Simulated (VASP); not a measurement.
From an unnamed-code input to VASP: CsBr (strained CsCl)

Unnamed-code input

```yaml
crystal:
  lattice:
    - [4.1932523411, 0.0, 0.0]
    - [0.0, 4.1932523411, 0.0]
    - [0.0, 0.0, 4.4007477581]
  atoms:
    - { symbol: Cs, position: [0.0, 0.0, 0.0] }
    - { symbol: Br, position: [0.5, 0.5, 0.5] }
kpoints:
  mp_grid: { grid: [6, 6, 6] }
  band_path:
    path: [[0.0, 0.0, 0.0], [0.0, 0.5, 0.0], [0.5, 0.5, 0.0], [0.5, 0.5, 0.5]]
    npoints: 1
hamiltonian:
  xc: r2scan
scf:
  occupations: { method: fixed }
  n_extra_bands: 4
output:
  forces: true
  stress: true
  eigenvalues: true
  write_density: true
  write_potential: true
  elf: true
  volumetric_format: npy
```

Q: Translate this input to VASP.

A: 

INCAR

```
METAGGA = R2SCAN
LCHARG = .TRUE.
EDIFF = 1E-7
LREAL = .FALSE.
LASPH = .TRUE.
ALGO = Normal
NBANDS = 15
LWAVE = .FALSE.
ENCUT = 520
PREC = Accurate
ISMEAR = 0
LELF = .TRUE.
IBRION = -1
NSW = 0
ISIF = 2
SIGMA = 0.01
NELM = 120
```

KPOINTS

```
KPOINTS created by Atomic Simulation Environment
0
Gamma
6 6 6
0 0 0
```

KPOINTS_OPT

```
special points
4
Reciprocal
0.0000000000 0.0000000000 0.0000000000 1
0.0000000000 0.5000000000 0.0000000000 1
0.5000000000 0.5000000000 0.0000000000 1
0.5000000000 0.5000000000 0.5000000000 1
```

POSCAR

```
Cs Br
 1.0000000000000000
     4.1932523411000000    0.0000000000000000    0.0000000000000000
     0.0000000000000000    4.1932523411000000    0.0000000000000000
     0.0000000000000000    0.0000000000000000    4.4007477580999996
 Cs  Br
   1   1
Cartesian
  0.0000000000000000  0.0000000000000000  0.0000000000000000
  2.0966261705500000  2.0966261705500000  2.2003738790499994
```

VASP ran with the recommended PBE PAW datasets (16 valence electrons in the cell). Other inputs would serve too.

|  | unnamed code | VASP |
| --- | --- | --- |
| gap between bands v and c | 5.16 eV | 5.15 eV |
| least direct gap | 5.16 eV | 5.15 eV |
| pressure | 0.7 GPa | 0.8 GPa |

Each program uses its own PAW datasets. VASP's cell holds 16 valence electrons and the unnamed code's 16. The unnamed code's stress includes a Pulay correction; VASP's doesn't.

The r2SCAN single point behind this (2 atoms in its input) took 2 min of wall time on one MPI rank of Intel Xeon Platinum 8488C. Launch command: `mpirun -np 1 vasp_std`. The host was shared with other jobs, which can slow a run.
